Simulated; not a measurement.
**V2Te6Mo (P-6m2) at 2 levels of theory**

One geometry, relaxed with PBE; plane waves with PAW potentials, scalar-relativistic. Collinear spin, ending at 2.0 μB a primitive cell. Gaps are the least over mesh and band path; pressure is positive in compression.

Space group P-6m2 (No. 187). a = 3.587 Å, b = 3.587 Å, c = 26.057 Å, α = 90.00°, β = 90.00°, γ = 120.00°
| atom | site | symmetry | x | y | z |
| --- | --- | --- | --- | --- | --- |
| V | 2g | 3m. | 0.0000 | 0.0000 | 0.7130 |
| Te | 2g | 3m. | 0.0000 | 0.0000 | 0.9310 |
| Te | 2h | 3m. | 0.3333 | 0.6667 | 0.6456 |
| Te | 2h | 3m. | 0.3333 | 0.6667 | 0.2197 |
| Mo | 1c | -6m2 | 0.3333 | 0.6667 | 0.0000 |

```csv
level,cutoff (eV),k mesh,gap (eV),pressure (GPa),largest moment (μB)
PBE,420,12×12×2,0.09,0.0,1.01
```

Q: What comes out on the same cell with PBEsol?

A:
```
 level  cutoff (eV)   k mesh  gap (eV)  pressure (GPa)  largest moment (μB)
PBEsol          420  12×12×2      0.04            -2.7                 0.99
```

Spin-orbit coupling matters for the bands of heavy elements and is left out. Moments started parallel, and an antiferromagnetic order may lie lower. The cell holds layers, chains or molecules and no dispersion correction was added, so their binding is poorly described.

It was reached by relaxing an invented guess, and it needn't be the stable form of this composition.

Timing: 3 of the runs behind this (inputs of 9 atoms) took 4.1 to 4.7 min of wall time each, on 4 threads of Arm Neoverse V2. Among them: PBEsol single point, 4.6 min; PBE cell relaxation, 4.7 min. The times give a sense of scale, and aren't a controlled comparison. The hosts were shared, and the program was a development build.
